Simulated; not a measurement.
**Cu2Se**

```
Se Cu
1.0
     0.00000    2.91718    2.91718
     2.91718    0.00000    2.91718
     2.91718    2.91718    0.00000
Se Cu
1 2
Direct
  0.00000 0.00000 0.00000
  0.25000 0.25000 0.25000
  0.75000 0.75000 0.75000
```

Atom numbers follow the list: Se1, Cu2, Cu3.

Conventional cell: a = 5.834 Å, b = 5.834 Å, c = 5.834 Å, α = 90.00°, β = 90.00°, γ = 90.00°. Se (atom 1) is surrounded by 8 Cu at 2.53 Å. Cu (atom 2) is surrounded by 4 Se at 2.53 Å.

The structure comes from a relaxation in the same program, started in the fluorite type, and has space group Fm-3m. Whether it is a known phase or the ground state wasn't checked.

All numbers are computed: DFT, PBE, all-electron LAPW, scalar-relativistic; DFT, PBE, PAW with the program's default frozen-core files, scalar-relativistic.

For LAPW: a Γ-centred 13×13×13 k mesh, Fermi–Dirac smearing of 0.05 eV, basis error target 0.5 meV/atom, no spin polarisation. PAW takes a cutoff of 420 eV at this cell. The runs share mesh, smearing and spin set-up. Values come from LAPW unless marked.

```
Band gap                                                                                                               : none at this level of theory (metallic, semimetallic, or a small gap that the functional closes)
Density of states at the Fermi level (0.2 eV bin)                                                                      : 0.06 states/eV per cell
Löwdin charges (with 0.30 e of the cell spilling out of the atomic basis, so their sizes and signs hang on that basis) : Se1 -0.72, Cu2 0.51 e
Bader charges (from the PAW run)                                                                                       : Se1 -0.68, Cu2 +0.34 e
Volume per atom                                                                                                        : 16.55 Å³
Pressure at this cell                                                                                                  : 0.00 GPa
```

Cost: of two timed runs behind this (inputs of 3 atoms), the shorter took 31 s of wall time and the longer 59 s, on one thread (processor not recorded). The program was a development build.
